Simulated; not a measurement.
# FeNiGe: a trial structure relaxed

Aim: relax a trial structure of FeNiGe and see where it ends.

Program: an electronic-structure code. Level of theory: DFT PBE, scalar-relativistic, plane waves, PAW. These are calculated values, not measurements.

## Step 1: Starting point

Symmetry: Cmmm, No. 65, orthorhombic system. Conventional cell: a = 4.132 Å, b = 4.952 Å, c = 3.810 Å, α = 90.00°, β = 90.00°, γ = 90.00°. Around Fe (site symmetry mmm) lie 2 Ni at 2.07 Å. Ni (site symmetry mmm) is surrounded by 2 Ge at 1.90 Å and 2 Fe at 2.07 Å. Ge (site symmetry mmm) has 2 Ni at 1.90 Å as nearest neighbours.

Coordinates:

```
CELL_PARAMETERS angstrom
2.06582 -2.47607 0.00000
2.06582 2.47607 0.00000
0.00000 0.00000 3.80981
ATOMIC_POSITIONS crystal
Fe 0.50000 0.50000 0.00000
Ni 0.00000 0.00000 0.00000
Ge 0.00000 0.00000 0.50000
```

Recipe of the guess: random cell by space group and Wyckoff sites (Cmmm, No. 65). Its size is a rough estimate.

## Step 2: Probe: one point on a coarse mesh

Input file input.yaml:

```yaml
crystal:
  lattice:
    - [2.06581645, -2.47607161, 0.0]
    - [2.06581645, 2.47607161, 0.0]
    - [0.0, 0.0, 3.80981141]
  atoms:
    - { symbol: Fe, position: [0.5, 0.5, 0.0], spin: 4.0 }
    - { symbol: Ni, position: [0.0, 0.0, 0.0], spin: 2.0 }
    - { symbol: Ge, position: [0.0, 0.0, 0.5] }
basis:
  ecutwfc: 420
kpoints:
  mp_grid: { grid: [6, 6, 4] }
hamiltonian:
  xc: pbe
scf:
  occupations: { method: gaussian, width: 0.1 }
  lower_state_search: "off"
output:
  forces: true
  stress: true
  eigenvalues: true
  populations: true
magnetization:
  spin_polarized: true
```

On the command line:

```bash
$ dft run input.yaml --threads 1 --pin off --max-ram 2560MiB --backend cpu --events-out ev --progress --plain --runs-dir out
```

Output, shortened:

```text
Warning: RAYON_NUM_THREADS=1 ignored (pool sized by the plan → 1); use --threads N
[...]
Pseudopotentials: kind: paw
Pseudopotential: Fe, paw, valence charge 16, recommended cutoff 420 eV (normal), Fe.paw
Pseudopotential: Ni, paw, valence charge 18, recommended cutoff 420 eV (normal), Ni.paw
Pseudopotential: Ge, paw, valence charge 14, recommended cutoff 420 eV (normal), Ge.paw
Functional definition: PBE
[...]
Crystal: 3 atoms, lattice volume = 38.975 Å³
Basis set: ecut = 420 eV, 759 PW (Γ), exchange–correlation on 48×48×54 points (8 copies of the dense FFT grid, shifted against one another)
Bands: 33, of which v1, the nominal top of the filled ones, is band 24 counted from 1 (23 counted from 0)
Symmetry: 8 space group operations
Space group: Cmmm (ITA 65), of the structure as read, at distance tolerance 3.4e-5 Å
Magnetic group: BNS 65.481 (UNI 579), of the structure as read, at distance tolerance 3.4e-5 Å
k-points: 39 of 144
[...]
Starting moments: Σ|m| = 6 μB on 2 of 3 sites
[...]
SCF iter   1: F=—  HF=-14611.713173 eV  |F-HF|=—  |Δ(HF+E_count)|=         —  Δρ=1.89e-1 (↑7.50e-2 ↓1.89e-1)  dr2=8.91e0  dr2_m=5.54e0  M=3.380 μB ∫|m|=3.657 μB  β_m=0.30  ethr=3.10e-3  ⟨swp⟩=5.5  Hψ=9659  notcnv=0  defer=3
[...]
spin=Collinear: Kerker preconditioning applied to the charge; magnetization (m = ρ↑ − ρ↓) channel mixes plain (no charge-response kernel on spin).
[...]
spin-set hold released at iteration 2 (the charge has settled, or the pull on large starting moments outlasts its swing): the magnetisation degrees of freedom join the quasi-Newton model from the next iteration; the mixer history was flushed
[...]
SCF iter  15: F=-14610.887886 eV  HF=-14610.887886 eV  |F-HF|=1.21e-8  |Δ(HF+E_count)|=   2.90e-8  Δρ=4.53e-6 (↑1.96e-6 ↓4.53e-6)  dr2=1.27e-8  dr2_m=8.95e-10  M=3.051 μB ∫|m|=3.266 μB  ethr=2.08e-10  ⟨swp⟩=2.8  Hψ=8073  notcnv=0
[...]
SCF converged after 15 iterations
Magnetization: 3.0514 μB (25.5257 up, 22.4743 down)
Absolute magnetization: 3.2637 μB (∫|ρ↑−ρ↓|, with the PAW one-centre terms)
Spin contamination: 0.1024 ħ² per cell (⟨S²⟩ above its minimum at these occupations)
Per-site moments (μB) at R_I (Å): [(2.542602995309455, 0.852149285625), (0.34864603473266326, 0.7857736033125), (-0.004400596398658975, 0.7857736033125)]
Free energy (F): -14610.887886 eV
[...]
E sigma→0 (E₀):  -14610.882967 eV
Entropy (-TS):   -0.009838 eV (-3.279 meV/atom)
Fermi energy:    16.314085 eV
[...]
--- Forces (eV/Å), atoms counted from 1 ---
  atom   1  Fe     0.00000000     0.00000000    -0.00000000
  atom   2  Ni    -0.00000000     0.00000000     0.00000000
  atom   3  Ge     0.00000000     0.00000000     0.00000000
[...]
--- Stress (GPa, compression-positive) ---
       63.689020      -0.000000       0.000000
       -0.000000      -3.207718      -0.000000
        0.000000      -0.000000     124.608474
  P = ⅓ Tr σ = 61.6966 GPa (616.966 kbar)
--- Band table (eV; the first three rows and the last of 78) ---
[...]
--- Löwdin populations: 3 sites ---
  site symbol       q [e]    m [muB]
     0     Fe     15.4961     2.7839
     1     Ni     17.7014     0.3401
     2     Ge     14.4219    -0.0397
  spilling = 0.007928 (of n_electrons = 48.000000)
```

Run time: 10 s. Hardware: 1 thread of Arm Neoverse V1, shared host; peak memory 0.37 GiB.

Site by site:

| atom | moment in the atom's sphere (μB) | Löwdin electrons |
| --- | --- | --- |
| Fe1 | 2.54 | 15.50 |
| Ni2 | 0.35 | 17.70 |
| Ge3 | 0.00 | 14.42 |

The Löwdin counts miss 0.38 of the 48 electrons, which the atomic orbitals do not span, so they are no charges.

From the probe: pressure 61.7 GPa, largest force 0.00 eV/Å, gap on this mesh none (metal). A guess like this is first relaxed loosely on the coarse mesh.

## Step 3: Rough relaxation on the coarse mesh

input.yaml: that of step 2 with these lines changed.

```diff
@@ -25 +25,6 @@
   spin_polarized: true
+relax:
+  adjacent_minimum: "off"
+  f_tol: 0.04
+  max_steps: 70
+  cell: { stress_tol: 0.4 }
```

On the command line:

```bash
$ dft run input.yaml --threads 1 --pin off --max-ram 2560MiB --backend cpu --events-out ev --progress --plain --runs-dir out
```

Output:

```text
Warning: RAYON_NUM_THREADS=1 ignored (pool sized by the plan → 1); use --threads N
Engine: dft, aarch64-unknown-linux-gnu
Pseudopotentials: kind: paw
Pseudopotential: Fe, paw, valence charge 16, recommended cutoff 420 eV (normal), Fe.paw
Pseudopotential: Ni, paw, valence charge 18, recommended cutoff 420 eV (normal), Ni.paw
Pseudopotential: Ge, paw, valence charge 14, recommended cutoff 420 eV (normal), Ge.paw
Functional definition: PBE
  parameter kappa = 0.804
  parameter beta = 0.06672455060314922
  exchange = pbe_x(kappa = kappa, mu = beta*pi^2/3)
  correlation = pbe_c(beta = beta)
Crystal: 3 atoms, lattice volume = 38.975 Å³
Basis set: ecut = 420 eV, 759 PW (Γ), exchange–correlation on 48×48×54 points (8 copies of the dense FFT grid, shifted against one another)
Bands: 33, of which v1, the nominal top of the filled ones, is band 24 counted from 1 (23 counted from 0)
Symmetry: 8 space group operations
Space group: Cmmm (ITA 65), of the structure as read, at distance tolerance 3.4e-5 Å
Magnetic group: BNS 65.481 (UNI 579), of the structure as read, at distance tolerance 3.4e-5 Å
k-points: 39 of 144
Non-local potential: Fe, projectors of the file, l = 0: 3, l = 1: 2, l = 2: 3, l = 3: 1
Non-local potential: Ni, projectors of the file, l = 0: 3, l = 1: 2, l = 2: 3, l = 3: 1
Non-local potential: Ge, projectors of the file, l = 0: 2, l = 1: 2, l = 2: 3, l = 3: 1
PAW form: soft (Blöchl's): semilocal exchange-correlation on the pseudo side does not see the compensation charge
PAW one-centre angular grid: Fe, 590 points (default); XC on 64 Gauss nodes
PAW one-centre angular grid: Ni, 590 points (default); XC on 64 Gauss nodes
PAW one-centre angular grid: Ge, 590 points (default); XC on 64 Gauss nodes
Initial density: superposition of atomic densities (chi_scale 0.1, normalization cell)
Starting moments: Σ|m| = 6 μB on 2 of 3 sites
Initial wavefunctions: pseudopotential atomic-orbital guess
Functional: x = pbe(κ = 0.804, μ = 0.2195149727645171), c = pbe(β = 0.06672455060314922)
SCF iter   1: F=—  HF=-14611.713173 eV  |F-HF|=—  |Δ(HF+E_count)|=         —  Δρ=1.89e-1 (↑7.50e-2 ↓1.89e-1)  dr2=8.91e0  dr2_m=5.54e0  M=3.380 μB ∫|m|=3.657 μB  β_m=0.30  ethr=3.10e-3  ⟨swp⟩=5.5  Hψ=9659  notcnv=0  defer=3
preconditioner: auto → Kerker (q_TF=auto, 2.825 Å⁻¹)  [metal: Δε(μ)=0.021 eV  Ē_g=17.302 eV  σ=0.100 eV  W_gap=0.12  n_scr=16 (ndim 8)  ℏωp=33.6 eV  f_vac=0.000  D(μ)=1.44/eV (n_scr^D=16)]
spin=Collinear: Kerker preconditioning applied to the charge; magnetization (m = ρ↑ − ρ↓) channel mixes plain (no charge-response kernel on spin).
SCF iter   2: F=—  HF=-14610.973371 eV  |F-HF|=—  |Δ(HF+E_count)|=   7.40e-1  Δρ=1.04e-1 (↑1.04e-1 ↓1.02e-1)  dr2=1.90e0  dr2_m=3.41e0  M=3.355 μB ∫|m|=3.625 μB  β_m=0.30  ethr=3.10e-3  ⟨swp⟩=2.9  Hψ=5657  notcnv=0  defer=224
Mixer restart at iter 2: flushing history
spin-set hold released at iteration 2 (the charge has settled, or the pull on large starting moments outlasts its swing): the magnetisation degrees of freedom join the quasi-Newton model from the next iteration; the mixer history was flushed
SCF iter   3: F=—  HF=-14611.003461 eV  |F-HF|=—  |Δ(HF+E_count)|=   3.01e-2  Δρ=8.69e-2 (↑6.78e-2 ↓8.69e-2)  dr2=1.75e0  dr2_m=1.94e0  M=3.391 μB ∫|m|=3.656 μB  β_m=0.60  ethr=3.10e-3  ⟨swp⟩=2.2  Hψ=3686  notcnv=0  defer=219
SCF iter   4: F=—  HF=-14611.345457 eV  |F-HF|=—  |Δ(HF+E_count)|=   3.42e-1  Δρ=1.05e-1 (↑6.90e-2 ↓1.05e-1)  dr2=6.41e0  dr2_m=9.19e-1  M=2.889 μB ∫|m|=3.140 μB  β_m=0.59  ethr=3.10e-3  ⟨swp⟩=3.0  Hψ=3993  notcnv=0  defer=215
SCF iter   5: F=—  HF=-14610.896637 eV  |F-HF|=—  |Δ(HF+E_count)|=   4.49e-1  Δρ=1.21e-2 (↑9.53e-3 ↓1.21e-2)  dr2=9.18e-2  dr2_m=5.30e-3  M=3.038 μB ∫|m|=3.276 μB  β_m=0.67  ethr=3.10e-3  ⟨swp⟩=2.6  Hψ=4358  notcnv=0  defer=206
SCF iter   6: F=—  HF=-14610.900201 eV  |F-HF|=—  |Δ(HF+E_count)|=   3.56e-3  Δρ=1.12e-2 (↑4.91e-3 ↓1.12e-2)  dr2=1.02e-1  dr2_m=5.73e-3  M=3.003 μB ∫|m|=3.232 μB  β_m=0.67  ethr=1.91e-4  ⟨swp⟩=2.1  Hψ=4260  notcnv=0  defer=208
SCF iter   7: F=—  HF=-14610.888218 eV  |F-HF|=—  |Δ(HF+E_count)|=   1.20e-2  Δρ=5.61e-3 (↑1.92e-3 ↓5.61e-3)  dr2=1.23e-2  dr2_m=2.01e-3  M=3.048 μB ∫|m|=3.264 μB  β_m=0.79  ethr=1.91e-4  ⟨swp⟩=2.0  Hψ=3473  notcnv=0  defer=208
SCF iter   8: F=—  HF=-14610.887805 eV  |F-HF|=—  |Δ(HF+E_count)|=   4.14e-4  Δρ=1.38e-3 (↑1.24e-3 ↓1.38e-3)  dr2=1.42e-3  dr2_m=9.06e-5  M=3.055 μB ∫|m|=3.269 μB  β_m=0.89  ethr=2.55e-5  ⟨swp⟩=2.2  Hψ=3914  notcnv=0  defer=208
SCF iter   9: F=—  HF=-14610.887977 eV  |F-HF|=—  |Δ(HF+E_count)|=   1.72e-4  Δρ=7.83e-4 (↑7.36e-4 ↓7.83e-4)  dr2=5.18e-4  dr2_m=2.34e-5  M=3.050 μB ∫|m|=3.265 μB  β_m=0.86  ethr=2.96e-6  ⟨swp⟩=2.0  Hψ=2844  notcnv=0  defer=208
SCF iter  10: F=—  HF=-14610.887901 eV  |F-HF|=—  |Δ(HF+E_count)|=   7.61e-5  Δρ=5.17e-4 (↑2.29e-4 ↓5.17e-4)  dr2=1.63e-4  dr2_m=1.74e-5  M=3.050 μB ∫|m|=3.264 μB  β_m=0.76  ethr=1.08e-6  ⟨swp⟩=2.2  Hψ=3220  notcnv=0  defer=208
SCF iter  11: F=—  HF=-14610.887885 eV  |F-HF|=—  |Δ(HF+E_count)|=   1.57e-5  Δρ=2.84e-4 (↑1.42e-4 ↓2.84e-4)  dr2=5.91e-5  dr2_m=2.90e-6  M=3.051 μB ∫|m|=3.265 μB  β_m=0.85  ethr=3.39e-7  ⟨swp⟩=2.0  Hψ=3105  notcnv=0  defer=208
SCF iter  12: F=—  HF=-14610.887886 eV  |F-HF|=—  |Δ(HF+E_count)|=   1.56e-6  Δρ=7.75e-5 (↑3.97e-5 ↓7.75e-5)  dr2=4.09e-6  dr2_m=1.99e-7  M=3.051 μB ∫|m|=3.266 μB  β_m=0.91  ethr=1.23e-7  ⟨swp⟩=1.0  Hψ=2400  notcnv=0  defer=208
SCF iter  13: F=—  HF=-14610.887886 eV  |F-HF|=—  |Δ(HF+E_count)|=   2.16e-7  Δρ=1.82e-5 (↑7.58e-6 ↓1.82e-5)  dr2=1.29e-7  dr2_m=2.01e-8  M=3.051 μB ∫|m|=3.266 μB  β_m=0.95  ethr=8.52e-9  ⟨swp⟩=1.4  Hψ=2467  notcnv=0  defer=208
SCF iter  14: F=—  HF=-14610.887886 eV  |F-HF|=—  |Δ(HF+E_count)|=   4.71e-8  Δρ=2.30e-5 (↑1.31e-5 ↓2.30e-5)  dr2=3.96e-7  dr2_m=1.06e-8  M=3.051 μB ∫|m|=3.266 μB  β_m=0.95  ethr=2.08e-10  ⟨swp⟩=10.0  Hψ=11968  notcnv=0
SCF iter  15: F=-14610.887886 eV  HF=-14610.887886 eV  |F-HF|=1.20e-8  |Δ(HF+E_count)|=   2.90e-8  Δρ=4.52e-6 (↑1.96e-6 ↓4.52e-6)  dr2=1.26e-8  dr2_m=8.90e-10  M=3.051 μB ∫|m|=3.266 μB  ethr=2.08e-10  ⟨swp⟩=2.8  Hψ=8083  notcnv=0
SCF 1 converged in 15 iterations: F = -14610.887886 eV  dr2 = 1.26e-8
relax step   1: F+E_penalty+E_count = -14610.88788620 eV  Δ(F+E_penalty+E_count) = +0.000e0 eV  max|allowed force component| = 3.045e-28 eV/Å  Δτ_max = 0.0000 Å  P = +61.697 GPa  Ω = 38.975 Å³  (15 SCF iters, dr2 threshold 1.00e-7 eV, accepted)
[... from here on, the SCF cycles and remarks between the steps are left out ...]
relax step   2: F+E_penalty+E_count = -14612.38870050 eV  Δ(F+E_penalty+E_count) = -1.501e0 eV  max|allowed force component| = 8.456e-30 eV/Å  Δτ_max = 0.0000 Å  P = +34.321 GPa  Ω = 41.951 Å³  energy of the carried Pulay correction = -2.454e-3 eV  (14 SCF iters, dr2 threshold 3.00e-7 eV, accepted)
relax step   3: F+E_penalty+E_count = -14613.27519926 eV  Δ(F+E_penalty+E_count) = -8.865e-1 eV  max|allowed force component| = 2.524e-29 eV/Å  Δτ_max = 0.0000 Å  P = +14.796 GPa  Ω = 45.059 Å³  energy of the carried Pulay correction = -4.925e-3 eV  (13 SCF iters, dr2 threshold 3.00e-7 eV, accepted)
relax step   4: F+E_penalty+E_count = -14613.62851817 eV  Δ(F+E_penalty+E_count) = -3.533e-1 eV  max|allowed force component| = 1.068e-30 eV/Å  Δτ_max = 0.0000 Å  P = +2.513 GPa  Ω = 47.341 Å³  energy of the carried Pulay correction = -6.865e-3 eV  (14 SCF iters, dr2 threshold 3.00e-7 eV, accepted)
relax step   5: F+E_penalty+E_count = -14613.63451693 eV  Δ(F+E_penalty+E_count) = -5.999e-3 eV  max|allowed force component| = 6.390e-29 eV/Å  Δτ_max = 0.0000 Å  P = -0.551 GPa  Ω = 48.260 Å³  energy of the carried Pulay correction = -7.496e-3 eV  (9 SCF iters, dr2 threshold 3.00e-7 eV, accepted)
relax step   6: F+E_penalty+E_count = -14613.63503346 eV  Δ(F+E_penalty+E_count) = -5.165e-4 eV  max|allowed force component| = 1.749e-29 eV/Å  Δτ_max = 0.0000 Å  P = -0.001 GPa  Ω = 48.075 Å³  energy of the carried Pulay correction = -7.371e-3 eV  (7 SCF iters, dr2 threshold 3.00e-7 eV, accepted)
relax step   7: F+E_penalty+E_count = -14613.71649619 eV  Δ(F+E_penalty+E_count) = -8.146e-2 eV  max|allowed force component| = 4.930e-31 eV/Å  Δτ_max = 0.0000 Å  P = +3.043 GPa  Ω = 48.075 Å³  stress off target by 5.14e0 GPa  SCF on the basis re-selected at this cell (its energy is not comparable with the rows above)  (13 SCF iters)
relax step   8: F+E_penalty+E_count = -14613.73172242 eV  Δ(F+E_penalty+E_count) = -1.523e-2 eV  max|allowed force component| = 3.944e-31 eV/Å  Δτ_max = 0.0000 Å  P = +0.763 GPa  Ω = 48.999 Å³  energy of the carried Pulay correction = -3.812e-4 eV  (9 SCF iters, dr2 threshold 3.00e-7 eV, accepted)
relax step   9: F+E_penalty+E_count = -14613.73264020 eV  Δ(F+E_penalty+E_count) = -9.178e-4 eV  max|allowed force component| = 2.630e-31 eV/Å  Δτ_max = 0.0000 Å  P = +0.055 GPa  Ω = 49.313 Å³  energy of the carried Pulay correction = -5.362e-4 eV  (8 SCF iters, dr2 threshold 3.00e-7 eV, accepted)
relax step  10: F+E_penalty+E_count = -14613.73307095 eV  Δ(F+E_penalty+E_count) = -4.307e-4 eV  max|allowed force component| = 1.643e-32 eV/Å  Δτ_max = 0.0000 Å  P = +0.027 GPa  Ω = 49.313 Å³  stress off target by 5.10e-2 GPa  SCF on the basis re-selected at this cell (its energy is not comparable with the rows above)  (7 SCF iters)
basis re-selected at this cell: Δ(F+E_penalty+E_count) = -4.307e-4 eV, ΔP = -0.027 GPa vs the last step (what re-selecting the basis moved, of the pressure what is left beyond the Pulay correction that the steps carried, after the strain that the cell walked since its last selection, with what the two solves' SCF thresholds leave and, on support functions, any second-order correction that the steps lacked; it is no measure of the basis error at this ecutwfc). This SCF's stress stands 5.10e-2 GPa from its target on what of the cell is left free (relax.cell.stress_tol is 4.00e-1 GPa) and its largest allowed force component is 1.64e-32 eV/Å (relax.f_tol is 4.00e-2 eV/Å): within both
SCF converged after 7 iterations
Magnetization: 3.3302 μB (25.6651 up, 22.3349 down)
Absolute magnetization: 3.5924 μB (∫|ρ↑−ρ↓|, with the PAW one-centre terms)
Spin contamination: 0.1035 ħ² per cell (⟨S²⟩ above its minimum at these occupations)
Per-site moments (μB) at R_I (Å): [(2.895726506443667, 0.9710021524696815), (0.3930650410927192, 0.9177512989338142), (-0.012014487761161631, 0.9177512989338142)]
Free energy (F): -14613.733071 eV
Harris-Foulkes:  -14613.733071 eV  (|F-HF|=6.73e-10)
Internal energy: -14613.720833 eV  (E = F + TS)
E sigma→0 (E₀):  -14613.726952 eV
Entropy (-TS):   -0.012237 eV (-4.079 meV/atom)
Fermi energy:    12.127330 eV
--- Per-component energies (eV) ---
  E_band       = -820.595898
  E_kinetic    = 739.279776
  E_local      = -9582.406307  (includes V_loc(G=0)·N_el)
  E_nonlocal   = 1278.066998
  E_hartree    = 4103.693642
  E_xc         = -275.306334
  E_vxc        = -321.670948  (∫ρ·V_xc dr)
  E_paw        = -5018.727705  (= ΣΔE_a)
  E_vpaw       = -1141.253853  (= ΣTr[D̂ρ^β])
  E_aug_tail   = 0.001884  (compensation charges beyond the density's cutoff)
  E_ewald      = -5858.322786
  E_smearing   = -0.012237  (= −TS)
  E_closure    = 0.000000  (closes the sum)
  Σ components = -14613.733071   (vs F -14613.733071, Δ=0.00e0)
--- Forces (eV/Å), atoms counted from 1 ---
  atom   1  Fe     0.00000000     0.00000000     0.00000000
  atom   2  Ni     0.00000000     0.00000000     0.00000000
  atom   3  Ge     0.00000000    -0.00000000     0.00000000
  max |Σ_I F_I| component: 2.47e-32 eV/Å
--- Stress (GPa, compression-positive) ---
        0.018192       0.000000       0.000000
        0.000000       0.013310       0.000000
        0.000000       0.000000       0.050974
  P = ⅓ Tr σ = 0.0275 GPa (0.275 kbar)
--- Band table (eV; the first three rows and the last of 78) ---
  k-point 0 ↑: bands = ["-91.6793", "-76.7894", "-52.2376", "-52.0036", "-52.0036", "-42.8609", "-42.8306", "-42.8306", "-12.6863", "-12.6519", "-12.5935", "-12.5537", "-12.5537", "1.3788", "7.1702", "7.3776", "8.0869", "8.7909", "8.7910", "9.3727", "10.1070", "10.3714", "10.3715", "11.0961", "12.1935", "12.5427", "14.4928", "14.4930", "19.4571", "19.9066", "21.8824", "21.9108", "21.9108"]
[... 3 lines left out ...]
--- Relaxed structure (8 steps of the walk, 8 accepted, 2 SCFs on fresh bases) ---
  F+E_penalty+E_count = -14613.73307095 eV   max|allowed force component| = 1.643e-32 eV/Å   (the final SCF, on the basis selected at the relaxed cell)
  cell:  # Å, volume = 49.3133 Å³
    - [2.3539446120477123, -2.3540033380479137, -1.4434551407124803e-32]
    - [2.3539446120477123, 2.3540033380479137, -1.4460923351827084e-32]
    - [-2.6644991648177225e-32, -2.0288616739689918e-35, 4.4497032675578865]
  atoms:
    - { symbol: Fe, position: [0.5, 0.5, 0.0] }
    - { symbol: Ni, position: [-2.2776041186482675e-33, -2.2776041186482675e-33, 0.0] }
    - { symbol: Ge, position: [2.519476268223574e-33, 2.5194762682235736e-33, 0.5] }
--- Löwdin populations: 3 sites ---
  site symbol       q [e]    m [muB]
     0     Fe     15.4743     3.0474
     1     Ni     17.6880     0.3793
     2     Ge     14.4540    -0.0638
  spilling = 0.007993 (of n_electrons = 48.000000)
```

Run time: 82 s. Hardware: 1 thread of Arm Neoverse V1, shared host; peak memory 0.42 GiB.

The steps of the relaxation:

```csv
step,E - E(step 1) (eV/cell),largest force component (eV/Å),pressure (GPa),volume (Å³)
1,0.0000,0.0000,61.70,38.98
2,-1.5008,0.0000,34.32,41.95
3,-2.3873,0.0000,14.80,45.06
4,-2.7406,0.0000,2.51,47.34
5,-2.7466,0.0000,-0.55,48.26
6,-2.7471,0.0000,0.00,48.07
7,-2.8286,0.0000,3.04,48.07
8,-2.8438,0.0000,0.76,49.00
9,-2.8448,0.0000,0.05,49.31
10,-2.8452,0.0000,0.03,49.31
```

Step 1 is the start. Steps 7, 10 each repeat the geometry before them on a plane-wave basis chosen anew, so the energy can jump there without any move.

Lengths and angles in the start's conventional setting:

|  | before | after | change |
| --- | --- | --- | --- |
| a (Å) | 4.132 | 4.708 | +13.9 % |
| b (Å) | 4.952 | 4.708 | -4.9 % |
| c (Å) | 3.810 | 4.450 | +16.8 % |
| volume (Å³/atom) | 12.99 | 16.44 | +26.5 % |
| shortest distance (Å) | 1.905 | 2.225 | +16.8 % |
| space group (0.01 Å) | Cmmm | P4/mmm | changed |

Site by site:

| atom | moment in the atom's sphere (μB) | Löwdin electrons |
| --- | --- | --- |
| Fe1 | 2.90 | 15.47 |
| Ni2 | 0.39 | 17.69 |
| Ge3 | -0.01 | 14.45 |

The Löwdin counts miss 0.38 of the 48 electrons, which the atomic orbitals do not span, so they are no charges.

(Continued in part 2 of 2.)
